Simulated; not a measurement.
input.yaml

```yaml
crystal:
  lattice:
    - [-1.620206093, 1.6200711214, 1.2216858377]
    - [1.6200711214, -1.620206093, 1.2216858377]
    - [2.7477465552, 2.7477465552, -1.2219330385]
  atoms:
    - { symbol: Mn, position: [4.93719e-05, 0.9999506281, 0.0], spin: 3.0 }
    - { symbol: Mn, position: [0.7499506281, 0.2500493719, 0.5], spin: -3.0 }
hamiltonian:
  xc: pbe
  pseudopotentials:
    kind: paw
    paw:
      Mn: "pseudopotentials/Mn.paw"
basis:
  ecutwfc: 420
  fft_grid_basis: typed
kpoints:
  mp_grid: { grid: [25, 25, 13], shift: [0, 0, 0] }
magnetization:
  spin_polarized: true
scf:
  occupations: { method: fermi_dirac, width: 0.05 }
output:
  write_density: true
  write_potential: true
  elf: true
  volumetric_format: npy
```

Output

```
Engine: dft, x86_64-unknown-linux-gnu
Pseudopotentials: kind: paw
Pseudopotential: Mn, paw, valence charge 15, recommended cutoff 420 eV (normal) 
Functional definition: PBE
  parameter kappa = 0.804
  parameter beta = 0.06672455060314922
  exchange = pbe_x(kappa = kappa, mu = beta*pi^2/3)
  correlation = pbe_c(beta = beta)
Crystal: 2 atoms, lattice volume = 21.754 Å³
Basis set: ecut = 420 eV, 431 PW (Γ)
Bands: 22, of which v1, the nominal top of the filled ones, is band 15 counted from 1 (14 counted from 0)
Symmetry: 2 space group operations
Space group: C2 (ITA 5), of the structure as read, at distance tolerance 2.8e-5 Å
Magnetic group: BNS 15.88 (UNI 95), of the structure as read, at distance tolerance 2.8e-5 Å
k-points: 2119 of 8125 (time reversal used)
Non-local potential: Mn, projectors of the file, l = 0: 3, l = 1: 2, l = 2: 3, l = 3: 1
PAW form: soft (Blöchl's): semilocal exchange-correlation on the pseudo side does not see the compensation charge
PAW one-centre angular grid: Mn, 590 points (default); XC on 64 Gauss nodes
Initial density: superposition of atomic densities (chi_scale 0.1, normalization cell)
Starting moments: Σ|m| = 6 μB on 2 of 2 sites
Starting magnetic order: antiferromagnet; an inversion exchanges its spin sublattices: spin-degenerate at every k-point
Initial wavefunctions: pseudopotential atomic-orbital guess
Functional: x = pbe(κ = 0.804, μ = 0.2195149727645171), c = pbe(β = 0.06672455060314922)
SCF iter   1: F=—  HF=-7799.760934 eV  |F-HF|=—  |Δ(HF+E_count)|=         —  Δρ=2.41e-1 (↑2.41e-1 ↓2.41e-1)  dr2=4.98e0  dr2_m=9.92e0  M=-0.000 μB ∫|m|=1.709 μB  β_m=0.30  ethr=3.10e-3  ⟨swp⟩=3.7  Hψ=335734  notcnv=0  defer=3
Mixer restart at iter 1: flushing history
SCF iter   2: F=—  HF=-7796.494388 eV  |F-HF|=—  |Δ(HF+E_count)|=    3.27e0  Δρ=1.28e-1 (↑1.28e-1 ↓1.28e-1)  dr2=6.92e-1  dr2_m=3.05e0  M=0.000 μB ∫|m|=2.238 μB  β_m=0.46  ethr=3.10e-3  ⟨swp⟩=3.6  Hψ=212921  notcnv=0  defer=3174
SCF iter   3: F=—  HF=-7796.942698 eV  |F-HF|=—  |Δ(HF+E_count)|=   4.48e-1  Δρ=5.07e-2 (↑5.07e-2 ↓5.07e-2)  dr2=6.82e-2  dr2_m=4.91e-1  M=0.000 μB ∫|m|=2.169 μB  β_m=0.56  ethr=2.31e-3  ⟨swp⟩=2.1  Hψ=116488  notcnv=0  defer=3174
SCF iter   4: F=—  HF=-7797.327868 eV  |F-HF|=—  |Δ(HF+E_count)|=   3.85e-1  Δρ=8.22e-3 (↑8.22e-3 ↓8.22e-3)  dr2=2.14e-2  dr2_m=6.58e-3  M=0.000 μB ∫|m|=1.978 μB  β_m=0.78  ethr=2.27e-4  ⟨swp⟩=3.0  Hψ=191968  notcnv=0  defer=2480
SCF iter   5: F=—  HF=-7797.328582 eV  |F-HF|=—  |Δ(HF+E_count)|=         —  Δρ=1.24e-2 (↑1.24e-2 ↓1.23e-2)  dr2=6.00e-2  dr2_m=9.58e-3  M=-0.000 μB ∫|m|=1.518 μB  β_m=0.78  ethr=7.12e-5  ⟨swp⟩=3.0  Hψ=201867  notcnv=0  defer=2432
Mixer restart at iter 5: flushing history
SCF iter   6: F=—  HF=-7797.389195 eV  |F-HF|=—  |Δ(HF+E_count)|=   6.06e-2  Δρ=1.88e-2 (↑1.88e-2 ↓1.86e-2)  dr2=1.12e-1  dr2_m=2.88e-2  M=0.001 μB ∫|m|=1.740 μB  β_m=0.40  ethr=7.12e-5  ⟨swp⟩=3.0  Hψ=225507  notcnv=0  defer=2270
SCF iter   7: F=—  HF=-7797.339986 eV  |F-HF|=—  |Δ(HF+E_count)|=   4.92e-2  Δρ=3.60e-3 (↑3.57e-3 ↓3.60e-3)  dr2=3.73e-3  dr2_m=1.06e-3  M=-0.000 μB ∫|m|=1.622 μB  β_m=0.78  ethr=7.12e-5  ⟨swp⟩=3.2  Hψ=202359  notcnv=0  defer=2048
SCF iter   8: F=—  HF=-7797.340917 eV  |F-HF|=—  |Δ(HF+E_count)|=   9.31e-4  Δρ=2.28e-3 (↑1.39e-3 ↓2.28e-3)  dr2=8.77e-4  dr2_m=4.33e-4  M=0.003 μB ∫|m|=1.561 μB  β_m=0.89  ethr=1.24e-5  ⟨swp⟩=2.9  Hψ=189893  notcnv=0  defer=2046
SCF iter   9: F=—  HF=-7797.341268 eV  |F-HF|=—  |Δ(HF+E_count)|=   3.51e-4  Δρ=4.01e-3 (↑4.01e-3 ↓1.67e-3)  dr2=6.43e-3  dr2_m=5.58e-4  M=-0.017 μB ∫|m|=1.557 μB  β_m=0.53  ethr=2.92e-6  ⟨swp⟩=2.1  Hψ=170100  notcnv=0  defer=2048  recentre
SCF iter  10: F=—  HF=-7797.340723 eV  |F-HF|=—  |Δ(HF+E_count)|=   5.45e-4  Δρ=7.12e-4 (↑6.24e-4 ↓7.12e-4)  dr2=2.53e-5  dr2_m=8.03e-5  M=-0.000 μB ∫|m|=1.560 μB  β_m=0.77  ethr=2.92e-6  ⟨swp⟩=2.2  Hψ=171342  notcnv=0  defer=2040
SCF iter  11: F=—  HF=-7797.340714 eV  |F-HF|=—  |Δ(HF+E_count)|=   9.60e-6  Δρ=3.99e-4 (↑3.99e-4 ↓3.93e-4)  dr2=1.09e-5  dr2_m=2.70e-5  M=-0.000 μB ∫|m|=1.549 μB  β_m=0.86  ethr=8.45e-8  ⟨swp⟩=2.2  Hψ=126652  notcnv=0  defer=2040
SCF iter  12: F=—  HF=-7797.340715 eV  |F-HF|=—  |Δ(HF+E_count)|=   1.82e-6  Δρ=1.42e-4 (↑9.87e-5 ↓1.42e-4)  dr2=6.78e-6  dr2_m=6.55e-7  M=-0.000 μB ∫|m|=1.537 μB  β_m=0.82  ethr=3.64e-8  ⟨swp⟩=2.0  Hψ=133593  notcnv=0  defer=2040
SCF iter  13: F=—  HF=-7797.340714 eV  |F-HF|=—  |Δ(HF+E_count)|=   1.57e-6  Δρ=2.67e-5 (↑2.67e-5 ↓1.85e-5)  dr2=1.25e-7  dr2_m=6.03e-8  M=-0.001 μB ∫|m|=1.537 μB  β_m=0.82  ethr=2.26e-8  ⟨swp⟩=2.0  Hψ=122055  notcnv=0  defer=2038
SCF iter  14: F=—  HF=-7797.340714 eV  |F-HF|=—  |Δ(HF+E_count)|=  5.36e-10  Δρ=9.17e-6 (↑7.18e-6 ↓9.17e-6)  dr2=1.67e-8  dr2_m=8.18e-9  M=-0.000 μB ∫|m|=1.538 μB  β_m=0.86  ethr=4.17e-10  ⟨swp⟩=2.2  Hψ=149208  notcnv=0  defer=2038
SCF iter  15: F=-7797.340714 eV  HF=-7797.340714 eV  |F-HF|=2.93e-8  |Δ(HF+E_count)|=   3.33e-9  Δρ=5.59e-6 (↑5.59e-6 ↓5.50e-6)  dr2=3.08e-8  dr2_m=4.08e-10  M=-0.000 μB ∫|m|=1.538 μB  ethr=5.58e-11  ⟨swp⟩=3.7  Hψ=280173  notcnv=0
SCF 1 converged in 15 iterations: F = -7797.340714 eV  dr2 = 3.08e-8
SCF converged after 15 iterations
Magnetization: -0.0004 μB (14.9998 up, 15.0002 down)
Absolute magnetization: 1.5377 μB (∫|ρ↑−ρ↓|, with the PAW one-centre terms)
Spin contamination: 0.3895 ħ² per cell (⟨S²⟩ above its minimum at these occupations)
Per-site moments (μB) at R_I (Å): [(0.7216722394573004, 0.9637902327919444), (-0.7221052712098442, 0.9637902327919444)]
Free energy (F): -7797.340714 eV
Harris-Foulkes:  -7797.340714 eV  (|F-HF|=2.93e-8)
Internal energy: -7797.310133 eV  (E = F + TS)
E sigma→0 (E₀):  -7797.325423 eV
Entropy (-TS):   -0.030581 eV (-15.290 meV/atom)
Fermi energy:    20.305266 eV
--- Per-component energies (eV) ---
  E_band       = -321.631237
  E_kinetic    = 617.059124
  E_local      = -3168.061600  (includes V_loc(G=0)·N_el)
  E_nonlocal   = 474.384797
  E_hartree    = 1319.260149
  E_xc         = -231.448426
  E_vxc        = -296.606531  (∫ρ·V_xc dr)
  E_paw        = -2593.448895  (= ΣΔE_a)
  E_vpaw       = -586.929098  (= ΣTr[D̂ρ^β])
  E_aug_tail   = -0.000019  (compensation charges beyond the density's cutoff)
  E_ewald      = -4215.055263
  E_smearing   = -0.030581  (= −TS)
  E_closure    = 0.000000  (closes the sum)
  Σ components = -7797.340714   (vs F -7797.340714, Δ=0.00e0)
--- Band table (eV; the first three rows and the last of 4238) ---
  k-point 0 ↑: bands = ["-59.5120", "-58.6624", "-28.5167", "-27.9819", "-27.9548", "-27.2292", "-27.2015", "-27.1366", "11.7559", "15.6051", "18.2807", "18.6583", "18.9959", "19.3688", "20.0438", "20.1065", "20.2492", "21.2520", "21.3380", "22.1060", "29.8977", "38.6304"]
  k-point 1 ↑: bands = ["-59.5113", "-58.6632", "-28.5068", "-27.9816", "-27.9550", "-27.2400", "-27.2021", "-27.1361", "11.8243", "15.5981", "18.2725", "18.6128", "19.0058", "19.4110", "19.9755", "20.1561", "20.2443", "21.1338", "21.2479", "22.1038", "30.2123", "38.7067"]
  k-point 2 ↑: bands = ["-59.5092", "-58.6655", "-28.4785", "-27.9806", "-27.9557", "-27.2707", "-27.2037", "-27.1347", "12.0268", "15.5675", "18.2488", "18.5165", "19.0378", "19.4887", "19.8360", "20.2165", "20.2194", "20.6513", "21.2506", "22.0938", "31.0646", "38.9223"]
  k-point 2118 ↓: bands = ["-59.4404", "-58.6170", "-28.4506", "-28.3930", "-28.0273", "-27.4723", "-27.2897", "-27.2102", "15.4828", "15.5543", "17.2157", "17.5030", "19.9532", "20.7955", "20.8918", "20.9469", "21.2140", "21.9780", "22.0651", "22.3473", "29.5686", "29.7098"]
```

Command:

```sh
dft run input.yaml --threads 1 --pin off --max-ram 3584MiB --backend cpu --events-out ev --progress --plain --runs-dir out
```

On 1 thread of Intel(R) Xeon(R) Platinum 8259CL CPU @ 2.50GHz (Skylake/Cascade Lake) (shared host) this took about 570 s of wall time and 560 s of CPU time.
